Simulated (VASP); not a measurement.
A run of VASP 6.6.1 is set up as follows.

File INCAR:

```
ALGO = Normal
EDIFF = 1E-6
ENCUT = 520
GGA = PE
ISIF = 2
ISMEAR = 0
LASPH = True
LCHARG = False
LREAL = False
LWAVE = False
NBANDS = 10
NELM = 100
PREC = Accurate
SIGMA = 0.1
```

File KPOINTS:

```
k-points
0
Gamma
  9 9 6
```

The input POSCAR:

```
Be
1.0
    2.9132112873      0.0000000000      0.0000000000
   -1.4566056437      2.5229149814      0.0000000000
    0.0000000000      0.0000000000      3.3051357248
Be
3
Direct
    0.2254000000      0.0000000000      0.3333333333
    0.0000000000      0.2254000000      0.6666666667
    0.7746000000      0.7746000000      0.0000000000
```

Potentials or basis: VASP PAW PBE potentials, release 64 (Be).

Run with:

```console
$ cat potpaw_PBE.64/Be/POTCAR > POTCAR
$ mpirun -np 1 vasp_std > vasp.out
```

Estimate the pressure.

55.6 GPa.

What does it give for the band gap on the k mesh?

None (metal or under the smearing width).

Forces in eV/Å, atoms in the order of the input:
```
Be   8.376  0.000  0.000
Be  -4.188  7.253  0.000
Be  -4.188 -7.253  0.000
```

Caveat: the pressure on the cell as given is tens of GPa; forces of over 1 eV/Å show positions far from the minimum, so gaps and moduli don't describe the material at rest.

The PBE single point behind this (3 atoms in its input) took 9.9 s of wall time on one MPI rank of AMD EPYC 7R13 (Zen 3). The host was shared with other jobs, which can slow a run.
